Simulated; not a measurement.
Equation of state of palladium, simple cubic

Computed with DFT, PBE, plane waves (420 eV) with PAW, scalar-relativistic.

The cell is scaled uniformly from the relaxed one, with fractional coordinates and shape fixed. Energies are extrapolated to zero smearing, pressures are those at the given smearing. Magnetic state: spin not included.

```
V (Å³/atom)  E − E₀ (meV/atom)  P (GPa)
     15.747              121.7    21.48
     16.463               48.0    12.37
     17.179               10.1     5.32
     17.894                0.0    -0.15
     18.610               11.5    -4.39
     19.326               39.7    -7.64
     20.042               80.6   -10.11
```

(1) Fit a third-order Birch-Murnaghan equation.

Results:

(1) V₀ = 17.84 Å³/atom, B₀ = 122 GPa, B₀′ = 5.4.

Cost: 7 timed runs behind this (PBE equation of state) took 2.3 to 3.3 s of wall time each (median 2.5 s), on one thread of Intel Xeon Platinum 8259CL (Skylake/Cascade Lake). The hosts were shared, so the times are rough. The program was a development build.
